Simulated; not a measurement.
PrMo2: competing structures

Theory: DFT PBE, scalar-relativistic, plane waves, PAW, and for the lanthanide a 4f-in-core norm-conserving potential. Settings: cutoff 660 eV, Γ-centred meshes spaced at most about 0.3 Å⁻¹, and about 0.25 Å⁻¹ or finer for metals (2π included), Gaussian smearing. No spin polarisation.

Formation energies are uncorrected and refer to the elements' standard structures at the same level.

Temperature and zero-point effects are left out. Only the structures computed here compete, so a lower one can exist.

Invented guesses were relaxed alike, and ends that match in structure were merged. ΔE counts from the first row. Coordination counts all near atoms (those within 1.25 times the shortest distance at each site; a plus sign parts nearer from farther groups). The ends were matched against large subsets of the Crystallography Open Database and the Materials Project, so a missing match doesn't prove that a structure is unreported.

```csv
#,reached from,type and space group,atoms,Å³/atom,coordination,ΔE (meV/atom),gap on mesh (eV),in databases
1,HoHg2 type (I4/mmm),"MoSi2 (C11b), I4/mmm (No. 139)",3,20.9,"Pr 14, Mo 4+8",0,0.00,no match
2,"BaGa2 type (P6mm), changed on relaxing","AlB2, P6/mmm (No. 191)",3,24.4,"Pr 12+6, Mo 3",149,0.00,no match
3,ZrO2 type (P4_2/nmc),P4_2/nmc (No. 137),6,24.0,"Pr 4+8, Mo 4+2",355,0.00,no match
4,FeSi2 type (P4/mmm),P4/mmm (No. 123),3,22.3,"Pr 4+8, Mo 1",699,0.00,no match
5,random cell,P4/mmm (No. 123),3,26.6,"Pr 4, Mo 2",1084,0.00,no match
```

The lowest: Space group I4/mmm (No. 139), tetragonal, a = 3.298 Å, c = 11.515 Å. Pr is surrounded by 8 Mo at 3.24 Å, 4 Pr at 3.30 Å and 2 Mo at 3.51 Å; around Mo lie 4 Mo at 2.65 Å, 4 Pr at 3.24 Å, 4 Mo at 3.30 Å and 1 Pr at 3.51 Å. Its energy over the elements is +0.38 eV/atom. The separate elements lie lower, so it is unstable against them. An observed structure of this formula, if there is one, may be missing.

```cif
data_structure
_symmetry_space_group_name_H-M 'P 1'
_symmetry_Int_Tables_number 1
_cell_length_a 6.2119
_cell_length_b 6.2119
_cell_length_c 6.2119
_cell_angle_alpha 149.214
_cell_angle_beta 149.214
_cell_angle_gamma 44.096
_cell_volume 62.62
loop_
_atom_site_label
_atom_site_type_symbol
_atom_site_fract_x
_atom_site_fract_y
_atom_site_fract_z
_atom_site_occupancy
Pr1 Pr 0.00000 0.00000 0.00000 1
Mo1 Mo 0.30450 0.30450 0.00000 1
Mo2 Mo 0.69551 0.69551 0.00000 1
```

The second: Space group P6/mmm (No. 191), hexagonal, a = 4.126 Å, c = 4.971 Å. Pr is surrounded by 12 Mo at 3.44 Å and 6 Pr at 4.13 Å; Mo has 3 Mo at 2.38 Å and 6 Pr at 3.44 Å. Counting all near atoms, the first has Pr 14, Mo 4+8 and the second has Pr 12+6, Mo 3. Shaken at random and relaxed again, row 2 came back. Cells without such a test can be saddle points.

```cif
data_structure
_symmetry_space_group_name_H-M 'P6/mmm'
_symmetry_Int_Tables_number 191
_cell_length_a 4.1263
_cell_length_b 4.1263
_cell_length_c 4.9709
_cell_angle_alpha 90.000
_cell_angle_beta 90.000
_cell_angle_gamma 120.000
_cell_volume 73.30
loop_
_atom_site_label
_atom_site_type_symbol
_atom_site_symmetry_multiplicity
_atom_site_Wyckoff_symbol
_atom_site_fract_x
_atom_site_fract_y
_atom_site_fract_z
_atom_site_occupancy
Pr1 Pr 1 b 0.00000 0.00000 0.50000 1
Mo1 Mo 2 c 0.66667 0.33333 0.00000 1
```

Some structure types and database cells were kept out of the candidates from the start, so a known form may be missing.

The lanthanide is trivalent by construction, without f bands, f moments or other valences. The reference runs of the other elements, and any phases without the lanthanide, used 420 eV, which shifts energies against them by under 10 meV/atom. The lanthanide's reference is the lowest of its hcp, dhcp and fcc cells.
